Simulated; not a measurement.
Level of theory: DFT PBE, scalar-relativistic, plane waves, PAW. Settings: cutoff 420 eV, Γ-centred meshes spaced at most about 0.3 Å⁻¹, and about 0.25 Å⁻¹ or finer for metals (2π included), Gaussian smearing. No spin polarisation.

Energies over the elements count from the elements' standard structures at the same level, with no fitted energy shifts.

Temperature and zero-point effects are left out. The comparison covers the computed candidates alone. No dispersion correction is applied, so the spacing and binding between layers, chains or molecules are poorly described. These runs have no spin–orbit coupling, which can matter for W. The reference form of Se is held partly by dispersion forces, which this level lacks.

A search for WSe3 gave 7 distinct relaxed structures. Coordination counts Se atoms around W (those within 1.25 times the shortest such distance or 1.15 times the sum of covalent radii; a plus sign parts nearer from farther groups). Cells relaxed within their symmetry can be saddle points.

Task: Which structure of WSe3 came out lowest?

Result: The one with space group Pmmn (No. 59), reached from: InAu3 type (Pmmn). It has a = 3.324 Å, b = 7.857 Å, c = 7.875 Å, 25.7 Å³/atom, no gap on the mesh. Around W lie 8 Se at 2.56–2.69 Å and 2 W at 3.32 Å; Se on a site of symmetry mm2 is surrounded by 2 W at 2.56 Å and 6 Se at 3.14–3.32 Å; around Se on a site of symmetry m lie 3 W at 2.65–2.69 Å, 1 Se at 2.87 Å and 6 Se at 3.14–3.32 Å. Its energy over the elements is −0.25 eV/atom. It lies below the elements, which doesn't yet make it stable against other compounds or structures. An observed structure of this formula, if there is one, may be missing.

```cif
data_structure
_symmetry_space_group_name_H-M 'Pmmn:1'
_symmetry_Int_Tables_number 59
_cell_length_a 3.3239
_cell_length_b 7.8574
_cell_length_c 7.8748
_cell_angle_alpha 90.000
_cell_angle_beta 90.000
_cell_angle_gamma 90.000
_cell_volume 205.67
loop_
_atom_site_label
_atom_site_type_symbol
_atom_site_symmetry_multiplicity
_atom_site_Wyckoff_symbol
_atom_site_fract_x
_atom_site_fract_y
_atom_site_fract_z
_atom_site_occupancy
W1 W 2 a 0.50000 0.50000 0.52918 1
Se1 Se 2 b 0.00000 0.50000 0.77573 1
Se2 Se 4 e 0.00000 0.68274 0.34182 1
```

Task: How much higher is the Fm-3m structure with 17.5 Å³/atom and coordination W 8+6 (reached from: TiAl3 (D0_22) type (I4/mmm), changed on relaxing)?

Result: 0.90 eV/atom. It has the BiF3 (D0_3) type. It has no gap on its mesh.

Task: How much higher is the P4/mmm structure with 24.3 Å³/atom and coordination W 8 (reached from: random cell)?

Result: 294 meV/atom. It has no gap on its mesh.

Some candidate types were left out of the draw beforehand, so a known form may be missing.
